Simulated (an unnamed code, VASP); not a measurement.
Two plane-wave programs on PtS

```
Pt S
1.0
     3.74995    0.00000    0.00000
    -1.87498    3.24755    0.00000
     0.00000    0.00000    5.54329
Pt S
2 2
Direct
  0.00000 0.00000 0.00000
  0.00000 0.00000 0.50000
  0.33333 0.66667 0.75000
  0.66667 0.33333 0.25000
```

Alike in both runs: functional PBE; k mesh 6 × 6 × 4; occupations gaussian, width 0.1 eV; no spin polarisation.

The unnamed code relaxed the structure, and its values are those at the end. VASP's run is a single point on that final structure, the one shown.

|  | VASP | unnamed code |
| --- | --- | --- |
| version | VASP 6.6.1 | unnamed code |
| potentials or method | VASP PAW PBE potentials, release 64 (Pt, S) | scalar-relativistic, plane waves, PAW |
| plane-wave cutoff (eV) | 520 | 420 |
| valence electrons in the cell | 32 | 48 |

The unnamed code gave:

- gap on the k mesh at the Fermi level (eV): none
- pressure (GPa): 0.0

Task: Which values does VASP return?

Result: gap on the k mesh at the Fermi level (eV): none; pressure (GPa): -0.2.

A gap of «none» marks a metal or a gap that the smearing closes. The two sets of potentials don't hold the same shells in valence.

The runs have no spin-orbit coupling, so splittings on Pt are missing.

How long it took:

|  | unnamed code | VASP |
| --- | --- | --- |
| wall time | 14 s | not given |
| run on | 1 thread | 1 core |
| processor | Arm Neoverse V1 | Intel Xeon Platinum 8488C (Sapphire Rapids) |
| launch command | `dft run input.yaml --threads 1 --pin off --max-ram 2048MiB --backend cpu --events-out ev --progress --plain --runs-dir out` | `mpirun -np 1 vasp_std > vasp.out` |

Each time is that of a single run on a shared host, so it is rough. The unnamed code's time covers its whole relaxation, of 6 steps. The unnamed code was a development build. These times show the scale of the cost.
